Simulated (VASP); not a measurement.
Here is a VASP 6.6.1 calculation.

File INCAR:

```
SYSTEM = MgSe
  PREC = Accurate
  ENCUT = 520
  EDIFF = 1E-6
  ISMEAR = 0
  SIGMA = 0.03
  LREAL = .False.
  LASPH = .True.
  NELM = 120
  ALGO = Normal
  ISIF = 3
  LWAVE = .False.
  LCHARG = .False.
  GGA = PE
  IBRION = 2
  NSW = 90
  EDIFFG = -0.01
```

File KPOINTS:

```
regular mesh
0
Gamma
  8 8 8
  0 0 0
```

The input POSCAR:

```
MgSe
1.0
    0.0000000000      2.7550000000      2.7550000000
    2.7550000000      0.0000000000      2.7550000000
    2.7550000000      2.7550000000      0.0000000000
Mg Se
1 1
Direct
    0.5000000000      0.5000000000      0.5000000000
    0.0000000000      0.0000000000      0.0000000000
```

Potentials or basis: VASP PAW PBE potentials, release 64 (Mg, Se).

Launch:

```bash
$ cat potpaw_PBE.64/Mg/POTCAR potpaw_PBE.64/Se/POTCAR > POTCAR
$ mpirun -np 1 vasp_std > vasp.out
```

Problem. Predict the space group after relaxing (to 0.05 Å).

Solution. Fm-3m (No. 225).

Problem. Predict the relaxed volume.

Solution. 20.84 Å³/atom.

Problem. What does it give for the relaxed cell?

Solution. a = 3.892 Å, b = 3.892 Å, c = 3.892 Å, α = 60.00°, β = 60.00°, γ = 60.00°.

Problem. Predict the band gap on the k mesh.

Solution. 1.75 eV, indirect (least direct gap 2.41 eV).

Final structure:
```xyz
2
Lattice="0.0000 2.7519 2.7519 2.7519 0.0000 2.7519 2.7519 2.7519 0.0000" Properties=species:S:1:pos:R:3 pbc="T T T"
Mg    2.7519    2.7519    2.7519
Se    2.7519    2.7519    0.0000
```

A k mesh can miss the band edges. PBE gaps usually lie below the measured ones, often by a third to a half.

Run time: the PBE cell relaxation behind this (2 atoms in its input) took 9.3 s (wall time) on one MPI rank of AMD EPYC 9R45 (Zen 5). The host was shared with other jobs.
